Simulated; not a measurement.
**Structure search: one RuBr4 candidate**

All numbers below come from an electronic-structure code, DFT PBE, scalar-relativistic, plane waves, PAW. Cutoff 420 eV, Gaussian smearing, Γ-centred meshes. Cell and atoms relax first on a coarse mesh, the cell is then made exact in the group found at 0.06 to 0.08 Å, and last on a converged mesh; the steps can't lower the symmetry of their start. Collinear spin, starting moments Ru 1.0 μB.

Recipe of this trial structure of RuBr4: species swapped into a database cell of OsCl4 (Cmmm, No. 65), with Ru on the Os sites and Br on the Cl sites. Lengths were set from tabulated atomic sizes, so they are only a guess.

```yaml
crystal:
  lattice:
    - [4.25577, -4.52722, 0.00000]
    - [4.25577, 4.52722, 0.00000]
    - [0.00000, 0.00000, 3.78662]
  atoms:
    - { symbol: Ru, position: [0.00000, 0.00000, 0.00000] }
    - { symbol: Br, position: [0.27967, 0.27967, 0.00000] }
    - { symbol: Br, position: [0.18155, 0.81845, 0.50000] }
    - { symbol: Br, position: [0.81845, 0.18155, 0.50000] }
    - { symbol: Br, position: [0.72033, 0.72033, 0.00000] }
```

Formation energies are uncorrected and refer to the elements' standard structures at the same level. The references include crystalline Br.

Question: Which structure results?

Answer: The symmetry stays Cmmm (No. 65). The volume per atom grows by 17.6 %, from 29.2 to 34.3 Å³. The shortest distance goes from 2.38 Å (Ru–Br) to 2.43 Å (Ru–Br). The end is written in a standard setting, so origin, axes and order of atoms can differ from the start's. Conventional cell: a = 8.848 Å, b = 10.255 Å, c = 3.784 Å. Ru has 6 Br at 2.43–2.54 Å; Br on a site of symmetry 2mm is surrounded by 1 Ru at 2.43 Å; Br on a site of symmetry m2m is surrounded by 2 Ru at 2.54 Å.

```xyz
5
Lattice="4.4238 -5.1273 0.0000 4.4238 5.1273 0.0000 0.0000 0.0000 3.7840" Properties=species:S:1:pos:R:3 pbc="T T T"
Ru    0.0000    0.0000    0.0000
Br    2.4271    0.0000    0.0000
Br    6.4205    0.0000    0.0000
Br    4.4238    3.4355    1.8920
Br    4.4238   -3.4355    1.8920
```

Question: How does it come out in energy, and is it a metal?

Answer: The energy over the elements is −0.246 eV/atom and the gap on the 6×6×10 mesh of the 5-atom cell is 0.18 eV. The net moment per atom is 0.40 μB and the moment by site is Ru 1.1; Br 0.2 (×2) μB.

Whether it is stable depends on the other phases of the system, which aren't compared here.

The last run used collinear spin and Gaussian smearing of 0.01 eV. Weakly bound directions are ill-defined at this level, which has no dispersion term. Kohn–Sham gaps at this level usually fall short of measured ones. The reference form of Br is held partly by dispersion forces, which this level lacks. The magnetic state reached may not be the lowest. Small gaps are read on the mesh alone, and bands can cross between its points. Symmetry constrained the relaxation, so the result can be a saddle point. Site moments count only spheres around the atoms; the net moment includes the space between them.

Time and hardware: of two of the runs behind this (PBE cell relaxation; inputs of 5 atoms), the shorter took 19 s of wall time and the longer 8 min, on one thread of Intel Xeon at 2.7 GHz. Launch command: `dft run input.yaml --threads 1 --pin off --max-ram 2560MiB --backend cpu --events-out ev --progress --plain --runs-dir out`. The hosts were shared, so the times are rough. The program was a development build.
